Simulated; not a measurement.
Convergence notes, G0W0 on Na2Te (antifluorite)

Antifluorite Na2Te, relaxed with r2SCAN; one-shot G0W0 without spin-orbit coupling. The values are computed, spin-unpolarised, and not measurements.

```yaml
crystal:
  lattice:
    - [0.00000, 3.63908, 3.63908]
    - [3.63908, 0.00000, 3.63908]
    - [3.63908, 3.63908, 0.00000]
  atoms:
    - { symbol: Te, position: [0.00000, 0.00000, 0.00000] }
    - { symbol: Na, position: [0.25000, 0.25000, 0.25000] }
    - { symbol: Na, position: [0.75000, 0.75000, 0.75000] }
```

Gaps are read over the mesh points alone. G0W0 values are finite-basis, finite-mesh values.

| start | potentials | frequency model | mesh | empty bands | screening cutoff (eV) | Kohn-Sham gap (eV) | G0W0 gap (eV) |
| --- | --- | --- | --- | --- | --- | --- | --- |
| r2SCAN | PAW | contour deformation | 4×4×4 | 218 | 100 | 2.67 | 3.75 |
| r2SCAN | PAW | contour deformation | 4×4×4 | 528 | 180 | 2.67 | 3.82 |
| r2SCAN | PAW | contour deformation | 4×4×4 | 1025 | 260 | 2.67 | 3.84 |
| HSE06 | PAW | contour deformation | 4×4×4 | 528 | 180 | 2.89 | 3.93 |
| PBE | PAW | contour deformation | 4×4×4 | 528 | 180 | 2.09 | 3.45 |
| PBE0 | PAW | contour deformation | 4×4×4 | 528 | 180 | 3.53 | 4.17 |
| r2SCAN | PAW | Godby-Needs pole | 4×4×4 | 528 | 180 | 2.67 | 3.84 |
| r2SCAN | PAW | contour deformation | 6×6×6 | 156 | 80 | 2.67 | 3.71 |
| r2SCAN | norm-conserving | contour deformation | 4×4×4 | 528 | 180 | 2.67 | 3.82 |

G0W0 moves the gap on the mesh from 2.67 eV (r2SCAN) to 3.84 eV (direct at Γ). Renormalisation factors Z lie between 0.76 and 0.82.

Raising bands and cutoff together moves the gap by +0.07 eV (100 to 180 eV), then +0.03 eV (180 to 260 eV); the last step is small, which bounds nothing strictly. Starting from HSE06 (2.89 eV against r2SCAN's 2.67 eV) gives 3.93 eV, +0.11 eV from G0W0@r2SCAN at the same screening cutoff. Starting from PBE (2.09 eV against r2SCAN's 2.67 eV) gives 3.45 eV, -0.37 eV from G0W0@r2SCAN at the same screening cutoff. Starting from PBE0 (3.53 eV against r2SCAN's 2.67 eV) gives 4.17 eV, +0.35 eV from G0W0@r2SCAN at the same screening cutoff. The Godby-Needs plasmon pole differs from contour deformation by +0.02 eV. Norm-conserving potentials (wave cutoff 1250 eV against 500 eV) shift the quasiparticle gap by +0.01 eV and the r2SCAN gap by 0.00 eV. r2SCAN runs take a wave cutoff of 500 eV.

Timing: 9 timed runs behind this (inputs of 3 atoms) took 6.1 to 30 s of wall time each (median 16 s), on one NVIDIA H100 GPU, with 2 threads of AMD EPYC 7R13 (Zen 3). The hosts were shared with other jobs. The program was a development build.
